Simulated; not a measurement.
Input

```yaml
crystal:
  lattice:
    - [5.4405683698, 0.0, 0.0]
    - [0.0, 5.4405683698, 0.0]
    - [0.0, 0.0, 5.4405683698]
  atoms:
    - { symbol: Au, position: [1.0, 1.0, 0.0] }
    - { symbol: Au, position: [0.5, 0.5, 0.5] }
    - { symbol: Au, position: [0.25, 1.0, 0.5] }
    - { symbol: Au, position: [0.75, 0.0, 0.5] }
    - { symbol: Au, position: [0.5, 0.25, 1.0] }
    - { symbol: Au, position: [0.5, 0.75, 1.0] }
    - { symbol: Au, position: [0.0, 0.5, 0.25] }
    - { symbol: Au, position: [0.0, 0.5, 0.75] }
hamiltonian:
  xc: blyp
  pseudopotentials:
    kind: paw
    paw:
      Au: "pseudopotentials/Au.paw"
basis:
  ecutwfc: 420
  fft_grid_basis: typed
kpoints:
  mp_grid: { grid: [6, 6, 6], shift: [0, 0, 0] }
magnetization:
  spin_polarized: false
scf:
  occupations: { method: fermi_dirac, width: 0.1 }
```

and its output:

```
Engine: dft, aarch64-unknown-linux-gnu
Pseudopotentials: kind: paw
Pseudopotential: Au, paw, valence charge 19, recommended cutoff 420 eV (normal) 
Functional definition: BLYP
  parameter beta = 0.0042
  parameter a = 0.04918
  parameter b = 0.132
  parameter c = 0.2533
  parameter d = 0.349
  exchange = b88_x(beta = beta)
  correlation = lyp_c(a = a, b = b, c = c, d = d)
Crystal: 8 atoms, lattice volume = 161.040 Å³
Basis set: ecut = 420 eV, 3119 PW (Γ), exchange–correlation on 80×80×80 points (8 copies of the dense FFT grid, shifted against one another)
Bands: 85, of which v1, the nominal top of the filled ones, is band 76 counted from 1 (75 counted from 0)
Symmetry: 48 space group operations
Space group: Pm-3n (ITA 223), of the structure as read, at distance tolerance 5.4e-5 Å
k-points: 20 of 216
Non-local potential: Au, projectors of the file, l = 0: 3, l = 1: 2, l = 2: 2, l = 3: 1
PAW form: soft (Blöchl's): semilocal exchange-correlation on the pseudo side does not see the compensation charge
PAW frozen core: Au, regenerated for the run's functional, and the local potential with it (the file was generated under x = pbe(κ = 0.804, μ = 0.2195149727645171), c = pbe(β = 0.06672455060314922))
PAW one-centre angular grid: Au, 590 points (default); XC on 64 Gauss nodes
Initial density: superposition of atomic densities (neutral atoms: chi_scale 0, normalization atom), corrected by the library's trained network
Initial wavefunctions: pseudopotential atomic-orbital guess
Functional: x = b88, c = lyp
SCF iter   1: F=—  HF=-105407.425103 eV  |F-HF|=—  |Δ(HF+E_count)|=         —  Δρ=5.91e-3  dr2=6.29e-2  ethr=1.77e-3  ⟨swp⟩=4.9  Hψ=5148  notcnv=0  defer=6
SCF iter   2: F=—  HF=-105407.423163 eV  |F-HF|=—  |Δ(HF+E_count)|=   1.94e-3  Δρ=3.44e-3  dr2=1.87e-2  ethr=4.14e-5  ⟨swp⟩=2.4  Hψ=2806  notcnv=0  defer=8
SCF iter   3: F=—  HF=-105407.422535 eV  |F-HF|=—  |Δ(HF+E_count)|=   6.28e-4  Δρ=8.77e-4  dr2=1.08e-3  ethr=1.23e-5  ⟨swp⟩=2.1  Hψ=2273  notcnv=0  defer=8
SCF iter   4: F=—  HF=-105407.422912 eV  |F-HF|=—  |Δ(HF+E_count)|=   3.77e-4  Δρ=1.75e-4  dr2=4.19e-5  ethr=7.10e-7  ⟨swp⟩=2.0  Hψ=2500  notcnv=0  defer=8
SCF iter   5: F=—  HF=-105407.422942 eV  |F-HF|=—  |Δ(HF+E_count)|=   3.05e-5  Δρ=5.27e-5  dr2=4.27e-6  ethr=2.76e-8  ⟨swp⟩=2.0  Hψ=2560  notcnv=0  defer=8
SCF iter   6: F=—  HF=-105407.422942 eV  |F-HF|=—  |Δ(HF+E_count)|=   3.32e-7  Δρ=1.60e-5  dr2=5.15e-7  ethr=2.81e-9  ⟨swp⟩=2.0  Hψ=2560  notcnv=0  defer=8
SCF iter   7: F=-105407.422942 eV  HF=-105407.422942 eV  |F-HF|=1.19e-8  |Δ(HF+E_count)|=   2.04e-8  Δρ=6.42e-6  dr2=6.45e-8  ethr=6.58e-11  ⟨swp⟩=3.0  Hψ=4142  notcnv=0
SCF 1 converged in 7 iterations: F = -105407.422942 eV  dr2 = 6.45e-8
SCF converged after 7 iterations
Free energy (F): -105407.422942 eV
Harris-Foulkes:  -105407.422942 eV  (|F-HF|=1.19e-8)
Internal energy: -105407.335501 eV  (E = F + TS)
E sigma→0 (E₀):  -105407.379222 eV
Entropy (-TS):   -0.087441 eV (-10.930 meV/atom)
Fermi energy:    16.838647 eV
--- Per-component energies (eV) ---
  E_band       = -2129.282992
  E_kinetic    = 4834.775059
  E_local      = -15701.128597  (includes V_loc(G=0)·N_el)
  E_nonlocal   = 576.028752
  E_hartree    = 6596.126923
  E_xc         = -1792.057569
  E_vxc        = -2156.148965  (∫ρ·V_xc dr)
  E_paw        = -77895.124014  (= ΣΔE_a)
  E_vpaw       = -2875.107741  (= ΣTr[D̂ρ^β])
  E_aug_tail   = 0.010304  (compensation charges beyond the density's cutoff)
  E_ewald      = -22027.104694
  E_core_change = 1.138335  (= ΣΔE_core)
  E_smearing   = -0.087441  (= −TS)
  E_closure    = 0.000000  (closes the sum)
  Σ components = -105407.422942   (vs F -105407.422942, Δ=0.00e0)
```

Launched by

```sh
dft run input.yaml --threads 4 --pin off --max-ram 8192MiB --backend cpu --events-out ev --progress --plain --runs-dir out
```

On 4 threads of Arm Neoverse V1 (shared host) this took about 5.4 s of wall time and 18 s of CPU time, with 0.64 GiB at the peak.
